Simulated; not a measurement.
Cu Kα1 powder pattern (kinematic, no thermal factors).
```csv
2θ (°),relative intensity
11.84,100
15.81,1
32.46,15
32.72,2
33.46,2
34.67,19
36.30,1
38.31,1
40.66,38
48.72,3
49.28,20
57.91,10
59.34,8
59.77,4
62.08,3
67.98,1
69.29,2
71.82,2
73.15,6
79.00,4
79.43,5
85.53,1
88.02,1
```

The pattern is computed from a structure relaxed with DFT PBE, scalar-relativistic, plane waves, PAW. Collinear spin, ending at 0.0 μB a primitive cell. Its elements are Mo, S, V.

**Question.** Give the structure.

**Answer.** V₂MoS₆.
Space group P-6m2 (No. 187). a = 3.182 Å, b = 3.182 Å, c = 22.408 Å, α = 90.00°, β = 90.00°, γ = 120.00°
```csv
atom,site,symmetry,x,y,z
V,2g,3m.,0.0000,0.0000,0.8339
Mo,1b,-6m2,0.0000,0.0000,0.5000
S,2h,3m.,0.3333,0.6667,0.9004
S,2h,3m.,0.3333,0.6667,0.2325
S,2h,3m.,0.3333,0.6667,0.5697
```

A pattern alone doesn't exclude other cells with like lines; this is the one computed.

It was reached by relaxing an invented guess, and it needn't be the stable form of this composition. No dispersion correction is applied, so the spacing between layers, chains or molecules is poorly fixed.

Of two of the runs behind this (inputs of 9 atoms), the shorter took 2.5 min of wall time and the longer 3.8 min, on one thread of Intel Xeon Platinum 8488C (Sapphire Rapids). Of these: PBE cell relaxation, 2.5 min. The hosts were shared, and the program was a development build.
